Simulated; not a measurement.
## Calculated quadrupolar parameters for BaTiO3 at a changed volume

The cell is an entry of the Crystallography Open Database (COD), relaxed with PBE at fixed cell and then changed (volume scaled by 0.96, ions relaxed).

```
Ba Ti O
1.0
     2.78945    1.61049    2.28641
    -2.78945    1.61049    2.28641
     0.00000   -3.22098    2.28641
Ba Ti O
1 1 3
Direct
  0.00074 0.00074 0.00074
  0.49306 0.49306 0.49306
  0.50832 0.50832 0.01086
  0.01086 0.50832 0.50832
  0.50832 0.01086 0.50832
```

Atom numbers follow the list; atoms alike are taken as one site, whose name carries the number of the first.

Method: Kohn–Sham DFT, PBE, plane waves and PAW, scalar-relativistic, 420 eV cutoff, Γ-centred 8×8×8 k-points, Fermi–Dirac smearing 0.02 eV.

C_Q = eQV_zz/h, which is 24.18 MHz for Q = 1 b and V_zz = 10²¹ V/m²; η = (V_xx − V_yy)/V_zz. Directions are in the Cartesian axes of the cell vectors above, for the atom listed; none is given where the gradient is under 0.02 or η is above 0.95.

```tsv
site	first atom	first shell	V_zz (10²¹ V/m²)	η	direction of V_zz (x, y, z)
Ba	1	12 O at 2.75–2.84 Å	0.32	0.00	0.00 0.00 1.00
Ti	2	6 O at 1.91–2.05 Å	0.35	0.00	0.00 0.00 1.00
O	3	2 Ti at 1.91–2.05 Å, angle 175°; also 4 Ba at 2.75–2.84 Å	2.11	0.01	0.00 0.79 -0.61
```

An axis of threefold or higher order runs through Ba and Ti, so V_zz lies along it and η is zero. At O V_zz points along the line of its two bonds (within 3°).

Without spin–orbit coupling (the program notes it for Ba) the gradients can shift by some per cent, and by up to a factor of two, as the program warns. At this changed cell the PBE pressure is 11 GPa.

The relaxation (6 steps) took 46 s of wall time (46 s of CPU time) and 0.57 GiB at its peak, on 1 thread of Intel Xeon Platinum 8488C (Sapphire Rapids) (x86_64; 16 cores open to the job, memory cap 3.0 GiB, no GPU), a shared host with a load of 0.3 a core.
